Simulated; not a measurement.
A relaxation computed with an electronic-structure code, from input to last step.

```yaml
crystal:
  lattice:
    - [5.4226624935, 0.0, 0.0]
    - [0.0, 5.4226624935, 0.0]
    - [0.0, 0.0, 5.4226624935]
  atoms:
    - { symbol: Ti, position: [0.0, 0.0, 0.0] }
    - { symbol: Ti, position: [0.5, 0.5, 0.5] }
    - { symbol: As, position: [0.0, 0.5, 0.25] }
    - { symbol: As, position: [0.0, 0.5, 0.75] }
    - { symbol: As, position: [0.25, 0.0, 0.5] }
    - { symbol: As, position: [0.75, 0.0, 0.5] }
    - { symbol: As, position: [0.5, 0.75, 0.0] }
    - { symbol: As, position: [0.5, 0.25, 0.0] }
basis:
  ecutwfc: 420
kpoints:
  mp_grid: { grid: [4, 4, 4] }
hamiltonian:
  xc: pbe
scf:
  occupations: { method: gaussian, width: 0.1 }
  lower_state_search: "off"
output:
  forces: true
  stress: true
  eigenvalues: true
relax:
  adjacent_minimum: "off"
  f_tol: 0.04
  max_steps: 70
  cell: { stress_tol: 0.4 }
```

```bash
dft run input.yaml --threads 1 --pin off --max-ram 2560MiB --backend cpu --events-out ev --progress --plain --runs-dir out
```

All numbers below come from DFT PBE, scalar-relativistic, plane waves, PAW.

Of 5 frames 5 are shown, positions in Å and forces in eV/Å; the SCF threshold varies from step to step. Steps run on the plane waves of an earlier cell, with a Pulay correction in the pressure. The basis is chosen afresh for the last frame, the zero of the energies, and at times for earlier ones too; energy and pressure step there, also at an unchanged geometry.

```xyz
8
Lattice="5.4227 0.0000 0.0000 0.0000 5.4227 0.0000 0.0000 0.0000 5.4227" Properties=species:S:1:pos:R:3:forces:R:3 pbc="T T T" step=1 free_energy_over_end_meV_per_atom=67.15 pressure_GPa=-8.77
Ti    0.0000    0.0000    0.0000    0.0000    0.0000    0.0000
Ti    2.7113    2.7113    2.7113    0.0000    0.0000    0.0000
As    0.0000    2.7113    1.3557    0.0000    0.0000    0.0000
As    0.0000    2.7113    4.0670    0.0000    0.0000    0.0000
As    1.3557    0.0000    2.7113    0.0000    0.0000    0.0000
As    4.0670    0.0000    2.7113    0.0000    0.0000    0.0000
As    2.7113    4.0670    0.0000    0.0000    0.0000    0.0000
As    2.7113    1.3557    0.0000    0.0000    0.0000    0.0000
8
Lattice="5.1583 0.0000 0.0000 0.0000 5.1583 0.0000 0.0000 0.0000 5.1583" Properties=species:S:1:pos:R:3:forces:R:3 pbc="T T T" step=2 free_energy_over_end_meV_per_atom=4.54 pressure_GPa=3.02
Ti    0.0000    0.0000    0.0000    0.0000    0.0000    0.0000
Ti    2.5792    2.5792    2.5792    0.0000    0.0000    0.0000
As    0.0000    2.5792    1.2896    0.0000    0.0000    0.0000
As    0.0000    2.5792    3.8687    0.0000    0.0000    0.0000
As    1.2896    0.0000    2.5792    0.0000    0.0000    0.0000
As    3.8687    0.0000    2.5792    0.0000    0.0000    0.0000
As    2.5792    3.8687    0.0000    0.0000    0.0000    0.0000
As    2.5792    1.2896    0.0000    0.0000    0.0000    0.0000
8
Lattice="5.2211 0.0000 0.0000 0.0000 5.2211 0.0000 0.0000 0.0000 5.2211" Properties=species:S:1:pos:R:3:forces:R:3 pbc="T T T" step=3 free_energy_over_end_meV_per_atom=-0.16 pressure_GPa=-0.48
Ti    0.0000    0.0000    0.0000    0.0000    0.0000    0.0000
Ti    2.6106    2.6106    2.6106    0.0000    0.0000    0.0000
As    0.0000    2.6106    1.3053    0.0000    0.0000    0.0000
As    0.0000    2.6106    3.9159    0.0000    0.0000    0.0000
As    1.3053    0.0000    2.6106    0.0000    0.0000    0.0000
As    3.9159    0.0000    2.6106    0.0000    0.0000    0.0000
As    2.6106    3.9159    0.0000    0.0000    0.0000    0.0000
As    2.6106    1.3053    0.0000    0.0000    0.0000    0.0000
8
Lattice="5.2123 0.0000 0.0000 0.0000 5.2123 0.0000 0.0000 0.0000 5.2123" Properties=species:S:1:pos:R:3:forces:R:3 pbc="T T T" step=4 free_energy_over_end_meV_per_atom=-0.32 pressure_GPa=-0.02
Ti    0.0000    0.0000    0.0000    0.0000    0.0000    0.0000
Ti    2.6062    2.6062    2.6062    0.0000    0.0000    0.0000
As    0.0000    2.6062    1.3031    0.0000    0.0000    0.0000
As    0.0000    2.6062    3.9092    0.0000    0.0000    0.0000
As    1.3031    0.0000    2.6062    0.0000    0.0000    0.0000
As    3.9092    0.0000    2.6062    0.0000    0.0000    0.0000
As    2.6062    3.9092    0.0000    0.0000    0.0000    0.0000
As    2.6062    1.3031    0.0000    0.0000    0.0000    0.0000
8
Lattice="5.2123 0.0000 0.0000 0.0000 5.2123 0.0000 0.0000 0.0000 5.2123" Properties=species:S:1:pos:R:3:forces:R:3 pbc="T T T" step=5 free_energy_over_end_meV_per_atom=0.00 pressure_GPa=-0.02
Ti    0.0000    0.0000    0.0000    0.0000    0.0000    0.0000
Ti    2.6062    2.6062    2.6062    0.0000    0.0000    0.0000
As    0.0000    2.6062    1.3031    0.0000    0.0000    0.0000
As    0.0000    2.6062    3.9092    0.0000    0.0000    0.0000
As    1.3031    0.0000    2.6062    0.0000    0.0000    0.0000
As    3.9092    0.0000    2.6062    0.0000    0.0000    0.0000
As    2.6062    3.9092    0.0000    0.0000    0.0000    0.0000
As    2.6062    1.3031    0.0000    0.0000    0.0000    0.0000
```

The start puts this composition into another compound's structure type, which needn't suit it. At the end the space group is Pm-3n (tolerance 0.05 Å).

Time: 10 s on 1 thread of AMD EPYC 9B45 (Zen 5), on a shared host, peak memory 0.53 GiB.

The k mesh is coarse. Spin polarisation was left out, and a magnetic state may lie lower.